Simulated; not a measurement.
Level of theory: DFT PBE, scalar-relativistic, plane waves, PAW. Settings: cutoff 420 eV, Γ-centred meshes spaced at most about 0.3 Å⁻¹, and about 0.25 Å⁻¹ or finer for metals (2π included), Gaussian smearing. No spin polarisation.

All energies are static (0 K, no zero-point motion).

Problem. Which of these relaxed structures of LiP3 is the lowest in energy?
A.

```
Li P
1.0
     4.26251    0.00000    0.00000
    -2.13126    3.69145    0.00000
     0.00000    0.00000    4.42980
Li P
1 3
Cartesian
  0.0000 0.0000 0.0000
  0.0000 0.0000 2.2149
  0.0000 2.4610 0.0000
  2.1313 1.2305 0.0000
```

B.

```
Li P
1.0
     4.25254    0.00000    0.00000
    -2.12627    3.68280    0.00000
     0.00000    0.00000    7.84020
Li P
2 6
Direct
  0.33333 0.66667 0.25000
  0.66667 0.33333 0.75000
  0.00000 0.00000 0.25000
  0.00000 0.00000 0.75000
  0.33333 0.66667 0.60401
  0.66667 0.33333 0.10401
  0.33333 0.66667 0.89599
  0.66667 0.33333 0.39599
```

C.

```
Li P
1.0
     7.89470    0.00000    0.00000
    -3.94735    6.83701    0.00000
     0.00000    0.00000    5.22557
Li P
4 12
Direct
  0.00000 0.00000 0.25000
  0.33333 0.66667 0.25000
  0.00000 0.00000 0.75000
  0.66667 0.33333 0.75000
  0.17191 0.34382 0.96398
  0.65618 0.82809 0.96398
  0.17191 0.82809 0.96398
  0.34382 0.17191 0.03602
  0.82809 0.65618 0.03602
  0.82809 0.17191 0.03602
  0.34382 0.17191 0.46398
  0.82809 0.65618 0.46398
  0.82809 0.17191 0.46398
  0.17191 0.34382 0.53602
  0.65618 0.82809 0.53602
  0.17191 0.82809 0.53602
```

Solution. C. The next of these, B, lies 0.44 eV/atom higher. Forms: C P6_3/mmc; B anti-Na3As type, P6_3/mmc; A anti-Li3N type, P6/mmm. Counting P atoms around Li (those within 1.25 times the shortest such distance or 1.15 times the sum of covalent radii, 1.27 where that leaves under three; a plus sign parts nearer from farther groups; a slash parts the counts of unlike sites): C has Li 6/12; B has Li 3+8; A has Li 2+6. C holds P–P chains (shortest 2.24 Å); B holds P–P pairs (shortest 2.29 Å); A holds P–P nets (shortest 2.46 Å). All come from invented guesses. The lowest form computed isn't among them: it has space group I-42d (No. 122), 19.0 Å³/atom and lies 92 meV/atom below the best shown.

Cells relaxed within their symmetry can be saddle points. Some types were kept out of the candidates beforehand, so the set may lack a known form.
